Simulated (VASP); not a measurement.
**Input and output of a VASP PBE single-point calculation on K₂S (strained antifluorite)**

INCAR

```
ISIF = 2
NELM = 120
EDIFF = 1E-7
SIGMA = 0.02
ISMEAR = -1
NBANDS = 19
IBRION = -1
GGA = PE
PREC = Accurate
LREAL = .FALSE.
LCHARG = .FALSE.
NSW = 0
LWAVE = .FALSE.
ENCUT = 520
LASPH = .TRUE.
```

KPOINTS

```
KPOINTS created by Atomic Simulation Environment
0
Gamma
6 6 6
0 0 0
```

KPOINTS_OPT

```
special points
7
Reciprocal
0.0000000000 0.0000000000 0.0000000000 1
0.5000000000 0.0000000000 0.5000000000 1
0.6250000000 0.2500000000 0.6250000000 1
0.3750000000 0.3750000000 0.7500000000 1
0.5000000000 0.5000000000 0.5000000000 1
0.5000000000 0.2500000000 0.7500000000 1
0.5000000000 0.5000000000 0.0000000000 1
```

POSCAR

```
S  K
 1.0000000000000000
    -0.0277706764000000    3.7027568515999998    3.7027568515999998
     3.7027568515999998   -0.0277706764000000    3.7027568515999998
     3.6749861751999999    3.6749861751999999    0.0000000000000000
 S   K
   1   2
Cartesian
 -0.0000000000000000 -0.0000000000000000 -0.0000000000000000
  1.8374930876000000  1.8374930876000000  1.8615547357713200
  5.5124792627999994  5.5124792628000003  5.5439589674286802
```

VASP ran with the recommended PBE PAW datasets (24 valence electrons in the cell).

Command

```
mpirun -np 1 vasp_std
```

From OUTCAR

```
k-points           NKPTS =     46   k-points in BZ     NKDIM =     46   number of bands    NBANDS=     19

   NELECT =      24.0000    total number of electrons

   dimension x,y,z NGX =    40 NGY =   40 NGZ =   40
   dimension x,y,z NGXF=    80 NGYF=   80 NGZF=   80

  energy-cutoff  :      520.00
  volume of cell :      101.53
      direct lattice vectors                 reciprocal lattice vectors
    -0.027770676  3.702756852  3.702756852    -0.134029302  0.134029302  0.135034522
     3.702756852 -0.027770676  3.702756852     0.134029302 -0.134029302  0.135034522
     3.674986175  3.674986175  0.000000000     0.136054934  0.136054934 -0.135034522

 k-points in reciprocal lattice and weights: KPOINTS created by Atomic Simulation Env
   0.00000000  0.00000000  0.00000000       0.005
   0.16666667  0.00000000  0.00000000       0.019
   0.33333333  0.00000000  0.00000000       0.019
   0.50000000  0.00000000  0.00000000       0.009
   0.16666667  0.16666667  0.00000000       0.009
   0.33333333  0.16666667  0.00000000       0.019
   0.50000000  0.16666667  0.00000000       0.019
  -0.33333333  0.16666667  0.00000000       0.019
   ...

 E-fermi :   0.1187

 k-point     1 :       0.0000    0.0000    0.0000
  band No.  band energies     occupation
      1     -29.5683      2.00000
      2     -29.4861      2.00000
      3     -13.1656      2.00000
      4     -13.1626      2.00000
      5     -13.1587      2.00000
      6     -12.9270      2.00000
      7     -12.9248      2.00000
      8     -12.9231      2.00000
      9      -9.9616      2.00000
     10      -0.5547      2.00000
     11      -0.5426      2.00000
     12      -0.5299      2.00000
     13       2.0313      0.00000
     14       5.1171      0.00000
     15       5.1183      0.00000
     16       7.0932      0.00000
     17       7.1231      0.00000
     18       7.1540      0.00000
     19       8.0152      0.00000

 k-point     2 :       0.1667    0.0000    0.0000
  band No.  band energies     occupation
      1     -29.5626      2.00000
      2     -29.4914      2.00000
      3     -13.1587      2.00000
      4     -13.1495      2.00000
      5     -13.1452      2.00000
      6     -12.9657      2.00000
      7     -12.9445      2.00000
      8     -12.9420      2.00000
      9      -9.9092      2.00000
     10      -0.7236      2.00000
     11      -0.5138      2.00000
     12      -0.4988      2.00000
     13       2.5727      0.00000
     14       5.1528      0.00000
     15       5.1737      0.00000
     16       6.5516      0.00000
     17       7.2523      0.00000
     18       7.2765      0.00000
     19       7.5261      0.00000

 k-point     3 :       0.3333    0.0000    0.0000
  band No.  band energies     occupation
      1     -29.5471      2.00000
      2     -29.5060      2.00000
      3     -13.1503      2.00000
      4     -13.1103      2.00000
      5     -13.1068      2.00000
      6     -13.0412      2.00000
      7     -12.9908      2.00000
      8     -12.9891      2.00000
      9      -9.8106      2.00000
     10      -0.9202      2.00000
     11      -0.4476      2.00000
     12      -0.4362      2.00000
     13       3.5908      0.00000
     14       5.3041      0.00000
     15       5.3648      0.00000
     16       5.5792      0.00000
     17       7.1097      0.00000
     18       7.2913      0.00000
     19       7.3068      0.00000

 k-point     4 :       0.5000    0.0000    0.0000
  band No.  band energies     occupation
      1     -29.5271      2.00000
      2     -29.5255      2.00000
      3     -13.1519      2.00000
      4     -13.0725      2.00000
      5     -13.0611      2.00000
      6     -13.0547      2.00000
      7     -13.0469      2.00000
      8     -13.0409      2.00000
      9      -9.7642      2.00000
     10      -0.9741      2.00000
     11      -0.4142      2.00000
     12      -0.4046      2.00000
     13       4.3734      0.00000
     14       4.6640      0.00000
     15       5.4376      0.00000
     16       5.5232      0.00000
     17       7.2232      0.00000
     18       7.2392      0.00000
     19       7.3719      0.00000

 k-point     5 :       0.1667    0.1667    0.0000
  band No.  band energies     occupation
      1     -29.5611      2.00000
      2     -29.4926      2.00000
      3     -13.1813      2.00000
      4     -13.1741      2.00000
      5     -13.0887      2.00000
      6     -13.0424      2.00000
      7     -12.9178      2.00000
      8     -12.9139      2.00000
      9      -9.8929      2.00000
     10      -0.7813      2.00000
     11      -0.5037      2.00000
     12      -0.4785      2.00000
     13       2.7445      0.00000
     14       4.8844      0.00000
     15       5.3315      0.00000
     16       6.9596      0.00000
     17       7.0426      0.00000
     18       7.0704      0.00000
     19       7.0805      0.00000

 k-point     6 :       0.3333    0.1667    0.0000
  band No.  band energies     occupation
      1     -29.5502      2.00000
      2     -29.5028      2.00000
      3     -13.1945      2.00000
      4     -13.1711      2.00000
      5     -13.1378      2.00000
      6     -13.0190      2.00000
      7     -12.9324      2.00000
      8     -12.9278      2.00000
      9      -9.8133      2.00000
     10      -0.9184      2.00000
     11      -0.4776      2.00000
     12      -0.4229      2.00000
     13       3.4880      0.00000
     14       4.7740      0.00000
     15       5.5671      0.00000
     16       6.1327      0.00000
     17       6.6851      0.00000
     18       7.0702      0.00000
     19       7.7223      0.00000

 k-point     7 :       0.5000    0.1667    0.0000
  band No.  band energies     occupation
      1     -29.5330      2.00000
      2     -29.5193      2.00000
      3     -13.2351      2.00000
      4     -13.1519      2.00000
      5     -13.1344      2.00000
      6     -12.9871      2.00000
      7     -12.9693      2.00000
      8     -12.9542      2.00000
      9      -9.7532      2.00000
     10      -0.9166      2.00000
     11      -0.5092      2.00000
     12      -0.3873      2.00000
     13       3.8801      0.00000
     14       4.9642      0.00000
     15       5.6145      0.00000
     16       5.7450      0.00000
     17       6.8750      0.00000
     18       6.9096      0.00000
     19       7.7122      0.00000

 k-point     8 :      -0.3333    0.1667    0.0000
  band No.  band energies     occupation
      1     -29.5381      2.00000
      2     -29.5144      2.00000
      3     -13.2380      2.00000
      4     -13.1193      2.00000
      5     -13.0721      2.00000
      6     -13.0485      2.00000
      7     -13.0294      2.00000
      8     -12.9134      2.00000
      9      -9.7679      2.00000
     10      -0.8844      2.00000
     11      -0.5272      2.00000
     12      -0.4077      2.00000
     13       3.8478      0.00000
     14       4.9519      0.00000
     15       5.5040      0.00000
     16       5.8809      0.00000
     17       6.8208      0.00000
     18       6.9462      0.00000
     19       7.4613      0.00000

 k-point     9 :      -0.1667    0.1667    0.0000
  band No.  band energies     occupation
      1     -29.5541      2.00000
      2     -29.4993      2.00000
      3     -13.2029      2.00000
      4     -13.1095      2.00000
      5     -13.0928      2.00000
      6     -13.0449      2.00000
      7     -13.0016      2.00000
      8     -12.9068      2.00000
      9      -9.8442      2.00000
     10      -0.8407      2.00000
     11      -0.5005      2.00000
     12      -0.4635      2.00000
     13       3.2250      0.00000
     14       5.0878      0.00000
     15       5.2079      0.00000
     16       6.3842      0.00000
     17       6.7674      0.00000
     18       7.2166      0.00000
     19       7.3825      0.00000

 k-point    10 :       0.3333    0.3333    0.0000
  band No.  band energies     occupation
      1     -29.5466      2.00000
      2     -29.5057      2.00000
      3     -13.2623      2.00000
      4     -13.2120      2.00000
      5     -13.2046      2.00000
      6     -12.9353      2.00000
      7     -12.8993      2.00000
      8     -12.8956      2.00000
      9      -9.7719      2.00000
     10      -1.0316      2.00000
     11      -0.4064      2.00000
     12      -0.3811      2.00000
     13       3.4568      0.00000
     14       4.9660      0.00000
     15       5.5093      0.00000
     16       5.8778      0.00000
     17       7.1169      0.00000
     18       7.1362      0.00000
     19       7.6148      0.00000

 ...

  Total        0.3052597      0.3052597      0.3059660      0.0807715      0.0000000      0.0000000
  in kB        4.8172467      4.8172467      4.8283921      1.2746398      0.0000000      0.0000000
  external PRESSURE =       4.8209618 kB  Pullay stress =       0.0000000 kB

 POSITION                                       TOTAL-FORCE (eV/Angst)
 -----------------------------------------------------------------------------------
      0.00000      0.00000      0.00000         0.000000      0.000000     -0.000000
      1.83749      1.83749      1.86155         0.000000      0.000000     -0.002227
      5.51248      5.51248      5.54396        -0.000000     -0.000000      0.002227
 -----------------------------------------------------------------------------------
    total drift:                                0.000000      0.000000      0.000000

  FREE ENERGIE OF THE ION-ELECTRON SYSTEM (eV)
  ---------------------------------------------------
  free  energy   TOTEN  =        -9.4161590089 eV

  energy  without entropy=       -9.4161590088  energy(sigma->0) =       -9.41615901
```

```yaml
gap_between_bands_v_and_c: 2.37 eV
least_direct_gap: 2.56 eV
pressure: 0.5 GPa
```

Band v is the last that the valence electrons fill when counted band by band, and c is the next.

The run took about 1.8 min on one core of a shared host (Intel Xeon Platinum 8488C) and held 0.28 GiB at most.
